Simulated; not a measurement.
Elements on the sites of an ideal bcc lattice, at a guessed lattice constant:

```
CELL_PARAMETERS angstrom
-4.78344 4.78344 -1.59448
-4.78344 -1.59448 4.78344
1.59448 4.78344 4.78344
ATOMIC_POSITIONS crystal
Al 0.50000 0.50000 0.00000
Al 0.10000 0.60000 0.10000
Al 0.20000 0.70000 0.70000
Al 0.30000 0.30000 0.80000
Al 0.90000 0.40000 0.90000
Ti 0.00000 0.00000 0.00000
Ti 0.30000 0.80000 0.30000
Ti 0.50000 0.00000 0.50000
Ti 0.10000 0.10000 0.60000
Ti 0.90000 0.90000 0.40000
Ti 0.70000 0.20000 0.70000
Ti 0.40000 0.90000 0.90000
Re 0.60000 0.10000 0.10000
Re 0.20000 0.20000 0.20000
Re 0.70000 0.70000 0.20000
Re 0.80000 0.30000 0.30000
Re 0.40000 0.40000 0.40000
Re 0.00000 0.50000 0.50000
Re 0.60000 0.60000 0.60000
Re 0.80000 0.80000 0.80000
```

Cell and atoms were relaxed without symmetry on coarser meshes and computed once more. Method: DFT PBE, scalar-relativistic, plane waves, PAW.

Settings: cutoff 420 eV, Γ-centred mesh 5×5×5 on the computed 20-atom cell, Gaussian smearing of 0.10 eV; no spin polarisation.

The relaxation ran on 2×2×2 (shifted) and then 3×3×3 k points with a smearing of 0.1 eV, from sites shaken by 0.02 Å.

Question: What does the relaxation give?

Answer: A volume of 15.29 Å³/atom and no gap on the mesh. It lies 0.24 eV/atom below the elements' standard states (static lattices, no corrections for gases). The atoms leave their sites by 0.08 Å (root mean square) and 0.19 Å at most, and the cell stretches by up to 1.1 % at fixed volume.

```
CELL_PARAMETERS angstrom
-4.72473 4.75008 -1.53871
-4.68709 -1.53637 4.64427
1.53836 4.72779 4.65982
ATOMIC_POSITIONS crystal
Al 0.50171 0.49115 0.00948
Al 0.09455 0.59727 0.11088
Al 0.19438 0.71593 0.68845
Al 0.30048 0.29328 0.79999
Al 0.89731 0.40177 0.89970
Ti 0.00207 0.99887 0.99711
Ti 0.31486 0.79340 0.28991
Ti 0.49343 0.00122 0.49809
Ti 0.09223 0.12090 0.58012
Ti 0.90019 0.88917 0.40155
Ti 0.69808 0.19553 0.70404
Ti 0.41863 0.89114 0.89782
Re 0.60431 0.09987 0.10627
Re 0.19730 0.20152 0.19429
Re 0.70054 0.69743 0.20202
Re 0.79885 0.29942 0.29676
Re 0.39609 0.40158 0.40670
Re 0.00201 0.49964 0.50586
Re 0.59660 0.59895 0.60617
Re 0.79713 0.79411 0.80538
```

Spin-orbit coupling is left out, which matters for the bands of heavy elements.

Cost: 2 runs of about 11 core-minutes in all (earlier runs that led there not counted), on Arm Neoverse V2 (shared hosts).